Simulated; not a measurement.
Theory: DFT PBE, scalar-relativistic, plane waves, PAW. Several structures of ZrGe4Mo were relaxed, and the powder pattern of one of them was computed from 10° to 70° in 2θ (λ = 1.5406 Å; lines under 1 % are left out).

Cu Kα1 powder pattern (kinematic, no thermal factors).
```csv
2θ (°),relative intensity
33.52,35
39.53,100
41.36,33
48.13,2
59.93,13
63.98,31
```

Question: Which structure gives it?
A.

```
Zr Ge Mo
1.0
     3.10714    0.00000    0.00000
    -1.55357    2.69086    0.00000
     0.00000    0.00000   12.94402
Zr Ge Mo
1 4 1
Direct
  0.00000 0.00000 0.00000
  0.66667 0.33333 0.82233
  0.66667 0.33333 0.35150
  0.33333 0.66667 0.64850
  0.33333 0.66667 0.17767
  0.00000 0.00000 0.50000
```

B.

```
Zr Ge Mo
1.0
     0.00000    3.77773    3.77773
     3.77773    0.00000    3.77773
     3.77773    3.77773    0.00000
Zr Ge Mo
1 4 1
Cartesian
  0.0000 0.0000 0.0000
  4.7191 2.8363 4.7191
  4.7191 4.7191 2.8363
  2.8363 4.7191 4.7191
  2.8363 2.8363 2.8363
  5.6666 5.6666 5.6666
```

C.

```
Zr Ge Mo
1.0
     3.09766    0.00000    0.00000
    -1.54883    2.68265    0.00000
     0.00000    0.00000   12.98736
Zr Ge Mo
1 4 1
Direct
  0.66667 0.33333 0.50000
  0.33333 0.66667 0.67714
  0.00000 0.00000 0.84958
  0.00000 0.00000 0.15042
  0.33333 0.66667 0.32286
  0.66667 0.33333 0.00000
```

Answer: B. Its strongest line, at 2θ = 39.53°, has d = λ/(2 sin θ) = 2.278 Å and is the (3 1 1) reflection of the conventional F-43m cell with a = 7.555 Å. The others have their strongest lines at 36.1° (A); 36.2° (C).

The cells needn't be stable.
